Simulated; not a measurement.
**Al (sc type): a single-point run**

The task is a single-point run on Al (sc type).

Method: DFT, PBEsol, all-electron PAW with datasets made for the crystal, scalar-relativistic.

1 further run of the same task is left out (set aside as unsound or not needed). Runs told in other sessions of the task aren't counted.

**1. The system as given**

It takes space group Pm-3m (No. 221, cubic). The conventional cell has a = 1.991 Å, b = 1.991 Å, c = 1.991 Å, α = 90.00°, β = 90.00°, γ = 90.00°. Al (site symmetry m-3m) has 6 Al at 1.99 Å in its first shell of neighbours.

As a file:

```
Al
1.0
     1.99064    0.00000    0.00000
     0.00000    1.99064    0.00000
     0.00000    0.00000    1.99064
Al
1
Direct
  0.00000 0.00000 0.00000
```

**2. Input and run**

input.yaml reads:

```yaml
crystal:
  lattice:
    - [1.9906386326, 0.0, 0.0]
    - [0.0, 1.9906386326, 0.0]
    - [0.0, 0.0, 1.9906386326]
  atoms:
    - { symbol: Al, position: [0.0, 0.0, 0.0] }
kpoints:
  mp_grid: { grid: [16, 16, 16] }
scf:
  occupations: { method: fermi_dirac, width: 0.08 }
  mixing: { algorithm: anderson, beta: 0.95, ndim: 1, preconditioner: none }
  max_iter: 80
hamiltonian:
  xc: pbesol
  pseudopotentials: { kind: all_electron, datasets: crystal }
output:
  forces: true
  stress: true
  eigenvalues: true
```

Command:

```bash
> dft run input.yaml --threads 1 --pin off --max-ram 2048MiB --backend cpu --events-out ev --progress --plain --runs-dir out
```

**Question.** How will this run end, and is anything wrong with its input?

The program finished normally, with warnings (crystal datasets made). It gives a pressure of 324 GPa, which is large; a structure far from rest gives such values too, whatever the setting.

The suspect setting: scf.mixing.algorithm is anderson; scf.mixing.beta is 0.95; scf.mixing.ndim is 1; scf.mixing.preconditioner is none. The risk: mixing too aggressive. Here it converged all the same; such a setting changes the road, not the converged state. Several mixing settings were changed at once, so this run can't tell how much each is to blame.

The test: delete scf.mixing.algorithm, scf.mixing.beta, scf.mixing.ndim and scf.mixing.preconditioner (the default then holds).

Of two timed runs behind this, the shorter took 3.1 s of wall time and the longer 3.4 s, on one thread of Arm Neoverse V1. The hosts were shared, and the program was a development build.
